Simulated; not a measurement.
The computed numbers are results of PBEsol, scalar-relativistic (collinear spin) in a plane-wave PAW code at 420 eV, Γ-centred 12×12×12 mesh, 0.05 eV Gaussian smearing. The datasets are the program's generated set soft_2.

A compound XC2 has these computed properties.

* Space group: I4/mmm (No. 139)
* Conventional cell: a = 3.572 Å, b = 3.572 Å, c = 6.079 Å, α = 90.00°, β = 90.00°, γ = 90.00°
* Volume: 12.93 Å³/atom
* Band gap: zero (metallic)
* Density of states at the Fermi level: 0.90 states/(eV·atom)
* Magnetic state: non-magnetic (the starting moments died out)
* Site spin moments: none
* f electrons (orthogonalised atomic orbitals): X 1.68
* Formation energy from the elements (0 K, uncorrected): -0.29 eV/atom

Sites: X on 2a, C on 4e.

Which element is X?
A. Bi
B. At
C. Ra
D. Pa

D. X is Pa, so the compound is PaC2.

This is a trial structure made by placing the elements on a prototype's sites, so it needn't be the stable form.

Scalar-relativistic only: spin–orbit splittings of the heavy atoms' levels are missing. The run wasn't fully tested for a lower electronic state. The starting moments died out; a magnetic state reached from other starts isn't excluded.

Run time: a run of the calculation behind this (3 atoms in its input, 2 SCF iterations) needed 17 s (wall time) on 4 threads (processor not recorded). Launch command: `dft run input.yaml --threads 4 --pin off --max-ram 4096MiB --backend cpu --events-out ev --progress --plain --runs-dir out`. The program was a development build.
